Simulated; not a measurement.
Elements on the sites of an ideal bcc lattice, at a guessed lattice constant:

```
Ti Zr Ta Re
1.0
    -3.30040   -3.30040    3.30040
    -3.30040    3.30040   -3.30040
     1.65020   -4.95060   -4.95060
Ti Zr Ta Re
3 3 1 5
Direct
  0.16667 0.66667 0.66667
  0.16667 0.16667 0.66667
  0.83333 0.83333 0.33333
  0.50000 0.50000 0.00000
  0.50000 0.00000 0.00000
  0.00000 0.00000 0.00000
  0.66667 0.16667 0.66667
  0.66667 0.66667 0.66667
  0.33333 0.83333 0.33333
  0.83333 0.33333 0.33333
  0.33333 0.33333 0.33333
  0.00000 0.50000 0.00000
```

Cell and atoms were relaxed without symmetry on coarser meshes and computed once more. Computed with DFT PBE, scalar-relativistic, plane waves, PAW.

Cutoff 420 eV; k points 7×7×5 on the computed 12-atom cell (Γ-centred); Gaussian smearing, width 0.10 eV; no spin polarisation.

The relaxation ran on 3×3×2 (shifted) and then 4×4×3 k points with a smearing of 0.1 eV, from sites shaken by 0.02 Å.

**Question.** What does the relaxation give?

**Answer.** A volume of 16.95 Å³/atom and no gap on the mesh. It lies 0.15 eV/atom below the elements' standard states (static lattices, no corrections for gases). The atoms leave their sites by 0.10 Å (root mean square) and 0.20 Å at most, and the cell stretches by up to 1.1 % at fixed volume.

```yaml
crystal:
  lattice:
    - [-3.21936, -3.27228, 3.26328]
    - [-3.22261, 3.24716, -3.29202]
    - [1.56987, -4.81123, -4.83701]
  atoms:
    - { symbol: Ti, position: [0.15746, 0.65996, 0.65153] }
    - { symbol: Ti, position: [0.16763, 0.17049, 0.63874] }
    - { symbol: Ti, position: [0.82935, 0.82826, 0.34641] }
    - { symbol: Zr, position: [0.49941, 0.50027, 0.99658] }
    - { symbol: Zr, position: [0.50196, 0.00276, 0.01935] }
    - { symbol: Zr, position: [0.99805, 0.99551, 0.99606] }
    - { symbol: Ta, position: [0.67129, 0.16679, 0.65895] }
    - { symbol: Re, position: [0.65946, 0.66099, 0.64973] }
    - { symbol: Re, position: [0.32358, 0.82991, 0.34079] }
    - { symbol: Re, position: [0.84155, 0.33757, 0.34050] }
    - { symbol: Re, position: [0.33416, 0.33732, 0.34408] }
    - { symbol: Re, position: [0.99954, 0.49920, 0.00597] }
```

The final mesh leaves forces up to 0.06 eV/Å and stresses up to 0.4 GPa: the relaxation ran on a coarser mesh, so the cell's shape, its bonds and its energy belong partly to that mesh.

Spin-orbit coupling is left out, which matters for the bands of heavy elements. Spin polarisation was left out, and a magnetic state may lie lower.

Cost: 2 runs of about 7.4 core-minutes in all (earlier runs that led there not counted), on Intel Xeon Platinum 8259CL (Skylake/Cascade Lake) (shared hosts).